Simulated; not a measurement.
**PtRh: single point with PBE**

Crystal: PtRh.

```
CELL_PARAMETERS angstrom
0.05167 2.58333 2.58333
2.58333 0.05167 2.58333
2.63500 2.63500 0.00000
ATOMIC_POSITIONS crystal
Rh 0.50000 0.50000 0.50000
Pt 0.00000 0.00000 0.00000
```

The cell was built by a generator and needn't be a form met in nature.

The cell isn't the ideal one: strained by +4 %.

```
Program             : unnamed code
Task                : single point
Functional          : PBE
Potentials or basis : built-in PAW
Cutoff              : 420 eV (not typed: the program's choice for these potentials)
k mesh              : 9 × 9 × 9
Occupations         : fermi-dirac, width 0.05 eV
Spin                : no spin polarisation
```

```yaml
Pressure: 0.2 GPa
Band_gap_on_the_k_mesh: none (metal or under the smearing width)
```

Stress tensor (GPa, compression positive):
```
 0.19 -0.65  0.00
-0.65  0.19  0.00
 0.00  0.00  0.16
```

Levels at points of the mesh, in eV from the Fermi level:
```
           k point  band 13  band 14  band 15  band 16  band 17  band 18  band 19  band 20  band 21  band 22
(0.00, 0.00, 0.00)    -4.63    -4.50     0.50     0.51     0.55     2.21     2.21     9.93    10.42    11.05
```

Wall time 2.1 s on 2 threads of Arm Neoverse V2 (shared host), peak memory 0.36 GiB.

Spin-orbit coupling is left out, which matters for the levels of Pt.
